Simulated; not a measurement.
B2SbP as one 8-atom ordering (R3m) on the zincblende lattice, relaxed with r2SCAN. It is trigonal, R3m (No. 160); conventional cell a = 3.474 Å, c = 34.073 Å, 14.84 Å³ an atom. Around P lie 4 B at 1.93–2.10 Å; around P lie 4 B at 1.96–2.09 Å; around Sb lie 4 B at 2.17–2.29 Å; around Sb lie 4 B at 2.18–2.24 Å; around B lie 4 P at 1.96–2.10 Å; around B lie 3 P at 2.09 Å and 1 Sb at 2.29 Å; around B lie 4 Sb at 2.17–2.24 Å; around B lie 1 P at 1.93 Å and 3 Sb at 2.18 Å.

3 runs of a plane-wave code on this cell differ in the functional (and in the settings that go with it). Levels are in eV from each run's valence top; v1 is the last filled band, c1 the first empty one.

Run A, mean stress -1.6 GPa (compression positive):
```
point     v4     v3     v2     v1    c1    c2
    Γ  -1.02  -0.92   0.00   0.00  2.39  3.19
    T  -0.85  -0.85  -0.19  -0.19  2.39  3.12
   H₂  -4.68  -4.49  -4.06  -3.61  3.05  3.26
    L  -3.94  -3.60  -3.06  -2.38  1.66  2.44
   S₀  -4.75  -4.43  -4.09  -3.56  2.92  3.60
    F  -4.10  -3.46  -2.58  -2.13  1.60  1.91
```

Run B, mean stress -1.5 GPa (compression positive):
```
point     v4     v3     v2     v1    c1    c2
    Γ  -0.99  -0.92   0.00   0.00  1.73  2.52
    T  -0.83  -0.83  -0.19  -0.19  1.72  2.45
   H₂  -4.61  -4.42  -4.00  -3.56  2.37  2.58
    L  -3.89  -3.55  -3.02  -2.35  0.99  1.77
   S₀  -4.68  -4.36  -4.03  -3.52  2.25  2.92
    F  -4.05  -3.40  -2.55  -2.09  0.93  1.24
```

Run C, mean stress 0.0 GPa (compression positive):
```
point     v4     v3     v2     v1    c1    c2
    Γ  -0.97  -0.86   0.00   0.00  1.19  1.94
    T  -0.80  -0.80  -0.21  -0.21  1.18  1.89
   H₂  -4.42  -4.24  -3.87  -3.45  1.94  2.12
    L  -3.73  -3.45  -2.90  -2.26  0.52  1.34
   S₀  -4.49  -4.18  -3.90  -3.40  1.81  2.47
    F  -3.89  -3.27  -2.45  -2.01  0.47  0.83
```

Question: Match the runs to r2SCAN, HSE06, PBE0.

Answer: A is PBE0, B is HSE06, C is r2SCAN. In order of the gap: r2SCAN 0.43, HSE06 0.88, PBE0 1.54 eV. The stress vanishes for r2SCAN, which relaxed the cell.

These are computed values for a spin-unpolarised cell that may be hypothetical; none is a measurement.

Spin-orbit coupling is left out, which matters wherever the heavy atoms make up the band edges.

The stress of a hybrid is loosely converged in these runs.

Wall times with 8 atoms in the input: PBE band structure, 8.8 s; r2SCAN single point, 15 s; PBE relaxation, 37 s; r2SCAN relaxation, 64 s; PBE0 single point, 5.5 min; HSE06 single point, 5.6 min. They ran on 4 threads of Arm Neoverse V2. Launch command: `dft run input.yaml --threads 4 --pin off --max-ram 6451MiB --backend cpu --events-out ev --progress --plain --runs-dir out`. The times give a sense of scale, and aren't a controlled comparison. The hosts were shared, so the times are rough. The program was a development build.
